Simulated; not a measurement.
# Polymorphs of BeCd₂S₃

Level of theory: DFT PBE, scalar-relativistic, plane waves, PAW. All cells share a 420 eV cutoff and Γ-centred k meshes spaced at most about 0.3 Å⁻¹ (about 0.25 or finer for metals, 2π included). No spin polarisation.

The zero of energy is the elements' standard structures at the same level; no fitted shifts are applied.

All energies are static (0 K, no zero-point motion). Only the structures computed here compete, so a lower one can exist. No dispersion correction is applied, so the spacing and binding between layers, chains or molecules are poorly described (Cmmm), and this can change margins and order among such cells. Kohn–Sham gaps at this level usually fall short of measured ones. The zero gap of Cmmm may come from the functional, which often closes small gaps. The reference form of S is held partly by dispersion forces, which this level lacks.

Invented guesses were relaxed alike, and ends that match in structure were merged. ΔE counts from the first row. Coordination counts S atoms around Be and Cd (those within 1.25 times the shortest such distance or 1.15 times the sum of covalent radii, 1.27 where that leaves under three; a plus sign parts nearer from farther groups; the shortest distance is added where it exceeds 1.18 times the sum of covalent radii; a slash parts the counts of unlike sites). The ends were matched against large subsets of the Crystallography Open Database and the Materials Project, so a missing match doesn't prove that a structure is unreported.

| # | reached from | type and space group | atoms | Å³/atom | coordination | ΔE (meV/atom) | gap on mesh (eV) | in databases |
| --- | --- | --- | --- | --- | --- | --- | --- | --- |
| 1 | a cell proposed by chemical analogy | Cmc2_1 (No. 36) | 12 | 21.4 | Be 4, Cd 4 | 0 | 1.97 | no match |
| 2 | a cell proposed by chemical analogy | Cc (No. 9) | 12 | 21.4 | Be 4, Cd 4 | 16 | 1.82 | no match |
| 3 | a cell proposed by chemical analogy | Imm2 (No. 44) | 6 | 21.5 | Be 4, Cd 4 | 29 | 1.67 | no match |
| 4 | a cell proposed by chemical analogy | I-4m2 (No. 119) | 6 | 21.6 | Be 4, Cd 4 | 64 | 1.61 | no match |
| 5 | a cell proposed by chemical analogy | P3m1 (No. 156) | 6 | 21.9 | Be 1+3, Cd 4 | 110 | 1.54 | no match |
| 6 | Li3NdAs2 type (P-3m1) | P-3m1 (No. 164) | 6 | 17.8 | Be 6 from 2.4 Å, Cd 6 | 337 | 0.38 | no match |
| 7 | TlAg3Te2 type (Cmmm) | Cmmm (No. 65) | 6 | 24.9 | Be 4 from 2.5 Å, Cd 4 | 725 | 0.00 | no match |
| 8 | Ca2GePd3 type (R-3m) | R-3m (No. 166) | 6 | 19.3 | Be 6 from 2.4 Å, Cd 3 | 802 | 0.00 | no match |
| 9 | random cell | P6mm (No. 183) | 6 | 28.7 | Be 1, Cd 6 from 3.2 Å/1+6 | 1069 | 0.00 | no match |
| 10 | La2CuSi3 type (P-6m2) | P-6m2 (No. 187) | 6 | 19.5 | Be 3 from 2.4 Å, Cd 9 from 3.1 Å | 1151 | 0.00 | no match |
| 11 | random cell | P4/mmm (No. 123) | 6 | 22.6 | Be 4 from 2.6 Å, Cd 2/8 from 3.7 Å | 1408 | 0.00 | no match |

The lowest: Space group Cmc2_1 (No. 36), orthorhombic, a = 11.813 Å, b = 6.832 Å, c = 6.353 Å. Around Be lie 4 S at 2.12–2.17 Å; around Cd lie 4 S at 2.56 Å; around S on a site of symmetry 1 lie 1 Be at 2.12 Å and 3 Cd at 2.56 Å; S on a site of symmetry m has 2 Be at 2.13–2.17 Å and 2 Cd at 2.56 Å. Its energy over the elements is −0.768 eV/atom. Whether it is stable depends on the other phases of the system, which aren't compared here. An observed structure of this formula, if there is one, may be missing.

```cif
data_structure
_symmetry_space_group_name_H-M 'P 1'
_symmetry_Int_Tables_number 1
_cell_length_a 6.8231
_cell_length_b 6.8231
_cell_length_c 6.3526
_cell_angle_alpha 90.000
_cell_angle_beta 90.000
_cell_angle_gamma 60.090
_cell_volume 256.36
loop_
_atom_site_label
_atom_site_type_symbol
_atom_site_fract_x
_atom_site_fract_y
_atom_site_fract_z
_atom_site_occupancy
Be1 Be 0.15282 0.84718 0.50152 1
Be2 Be 0.84718 0.15282 0.00153 1
Cd1 Cd 0.83261 0.48539 0.50449 1
Cd2 Cd 0.16739 0.51461 0.00449 1
Cd3 Cd 0.51461 0.16739 0.50449 1
Cd4 Cd 0.48539 0.83261 0.00449 1
S1 S 0.45634 0.83547 0.40644 1
S2 S 0.16453 0.54366 0.40644 1
S3 S 0.87811 0.12189 0.34212 1
S4 S 0.83547 0.45634 0.90644 1
S5 S 0.54366 0.16453 0.90644 1
S6 S 0.12189 0.87811 0.84211 1
```

The second: Space group Cc (No. 9), monoclinic, a = 6.762 Å, b = 11.931 Å, c = 6.680 Å, β = 107.9°. Around Be lie 4 S at 2.12–2.20 Å; around Cd on its first site lie 4 S at 2.54–2.57 Å; Cd on its second site has 4 S at 2.54–2.56 Å; S on its first site has 1 Be at 2.12 Å and 3 Cd at 2.54–2.56 Å; 2 more sites not described. Counting S atoms around Be and Cd, the first and the second both have Be 4, Cd 4. Cells relaxed within their symmetry can be saddle points.

Space group Cc (No. 9). a = 6.762 Å, b = 11.931 Å, c = 6.680 Å, α = 90.00°, β = 107.89°, γ = 90.00°
```json
{"atom": "Be", "site": "4a", "symmetry": "1", "x": "0.5037", "y": "0.4244", "z": "0.5063"}
{"atom": "Cd", "site": "4a", "symmetry": "1", "x": "0.5048", "y": "0.0858", "z": "0.5017"}
{"atom": "Cd", "site": "4a", "symmetry": "1", "x": "0.9968", "y": "0.2398", "z": "0.5006"}
{"atom": "S", "site": "4a", "symmetry": "1", "x": "0.8323", "y": "0.4147", "z": "0.6033"}
{"atom": "S", "site": "4a", "symmetry": "1", "x": "0.9003", "y": "0.0609", "z": "0.6613"}
{"atom": "S", "site": "4a", "symmetry": "1", "x": "0.3871", "y": "0.2756", "z": "0.6020"}
```

Some structure types and database cells were kept out of the candidates from the start, so a known form may be missing.
